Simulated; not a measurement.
# Relaxing aluminium (simple cubic)

Method: DFT, RPBE, plane waves (420 eV) with PAW, scalar-relativistic. (PAW data from PBE, frozen cores regenerated.)

k-point mesh 12×12×12, Fermi-Dirac smearing 0.1 eV, no spin polarisation. Cell and atoms relax.

Starting structure:

```xyz
1
Lattice="2.6174 0.0000 0.0000 0.0000 2.6174 0.0000 0.0000 0.0000 2.6174" Properties=species:S:1:pos:R:3 pbc="T T T"
Al    0.0000    0.0000    0.0000
```

Question: The pressure at the start is 9.9 GPa. By how much does the volume change?

Answer: From 17.93 to 20.56 Å³ per atom, 14.6 %. The final cell has a = 2.739 Å.

Question: How much energy does the relaxation gain?

Answer: 71.9 meV per atom.

Timing: the RPBE relaxation behind this took 1.6 s on 2 threads of AMD EPYC 9R45 (Zen 5). The host was shared with other jobs. The program was a development build.
